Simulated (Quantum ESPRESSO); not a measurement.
## NbW under changes of volume

One of the cells (19.104 Å³/atom); the others are scaled copies at fixed shape and fractional positions:

```
Nb W
1.0
     0.00000    2.67328    2.67328
     2.67328    0.00000    2.67328
     2.67328    2.67328    0.00000
Nb W
1 1
Direct
  0.00000 0.00000 0.00000
  0.50000 0.50000 0.50000
```

The cell was built by a generator and needn't be a form met in nature.

```yaml
Program: Quantum ESPRESSO 7.5
Functional: PBE
Potentials_or_basis: SSSP 1.3 efficiency PBE
Cutoff: 748 eV
Density_cutoff: 5987 eV
k_mesh: 9 × 9 × 9
Occupations: fermi-dirac, width 0.05 eV
Spin: no spin polarisation
```

```tsv
volume (Å³/atom)	energy over the lowest point (meV/atom)	pressure (GPa)
17.958	51.00	13.5
18.340	23.99	9.0
18.722	7.31	4.9
19.104	0.00	1.2
19.487	1.09	-2.2
19.869	9.78	-5.2
20.251	?	?
```

Problem. What does the run at 20.251 Å³/atom give?

Solution. Energy over the lowest point 25.32 meV/atom; pressure -7.9 GPa.

Worked out: A Birch-Murnaghan fit of order 3 (a polynomial in V^(-2/3)) to the other rows has its minimum at 19.24 Å³/atom with B0 = V·E''(V) = 171 GPa and B' = 4.2. It gives 25.31 meV/atom at 20.251 Å³/atom, against the run's 25.32, and -dE/dV = -7.9 GPa, against -7.9.

Energies are extrapolated to zero smearing.

Time and hardware: 7 timed runs behind this (PBE single point; inputs of 2 atoms) took 41 to 44 s of wall time each (median 43 s), on one thread of Arm Neoverse V1. Launch command: `OMP_NUM_THREADS=1 pw.x -in pw.in > pw.out`. The hosts were shared with other jobs, which can slow a run.
